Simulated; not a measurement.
Theory: DFT PBE, scalar-relativistic, plane waves, PAW. Settings: cutoff 420 eV, Γ-centred meshes spaced at most about 0.3 Å⁻¹, and about 0.25 Å⁻¹ or finer for metals (2π included), Gaussian smearing. No spin polarisation.

The zero of energy is the elements' standard structures at the same level (O₂ as a molecule); no fitted shifts are applied.

All energies are static (0 K, no zero-point motion). The comparison covers the computed candidates alone. No dispersion correction is applied, so the spacing and binding between layers, chains or molecules are poorly described. Spin–orbit coupling, which can matter for Bi and Te, is left out. The reference form of Te is held partly by dispersion forces, which this level lacks.

A search for Bi2TeO4 gave 5 distinct relaxed structures. Coordination counts O atoms around Bi and Te (those within 1.25 times the shortest such distance or 1.15 times the sum of covalent radii, 1.27 where that leaves under three). Cells relaxed within their symmetry can be saddle points.

Q: Which structure of Bi2TeO4 came out lowest?

A: The one with space group I4/mmm (No. 139), reached from: In2CuO4 type (I4/mmm). It has a = 4.261 Å, c = 12.537 Å, 16.3 Å³/atom, no gap on the mesh. Bi is surrounded by 4 O at 2.40 Å and 4 O at 2.95 Å; Te is surrounded by 4 O at 2.13 Å; O on a site of symmetry mmm has 2 Te at 2.13 Å and 4 Bi at 2.95 Å; around O on a site of symmetry -4m2 lie 4 Bi at 2.40 Å. Its energy over the elements is −0.85 eV/atom. A negative formation energy is needed for stability but isn't enough: competing phases decide. An observed structure of this formula, if there is one, may be missing.

```
CELL_PARAMETERS angstrom
-2.13045 2.13045 6.26833
2.13045 -2.13045 6.26833
2.13045 2.13045 -6.26833
ATOMIC_POSITIONS crystal
Bi 0.33762 0.33762 0.00000
Bi 0.66238 0.66238 0.00000
Te 0.00000 0.00000 0.00000
O 0.50000 0.00000 0.50000
O 0.00000 0.50000 0.50000
O 0.75000 0.25000 0.50000
O 0.25000 0.75000 0.50000
```

Q: How much higher is the I4/mmm structure with 16.9 Å³/atom and coordination Bi 1, Te 6 (reached from: K2NiF4 type (I4/mmm))?

A: 0.36 eV/atom. It has no gap on its mesh.

Q: How much higher is the I4mm structure with 21.4 Å³/atom and coordination Bi 4, Te 4 (reached from: random cell)?

A: 36 meV/atom. It has no gap on its mesh.

Some structure types and database cells were kept out of the candidates from the start, so a known form may be missing.
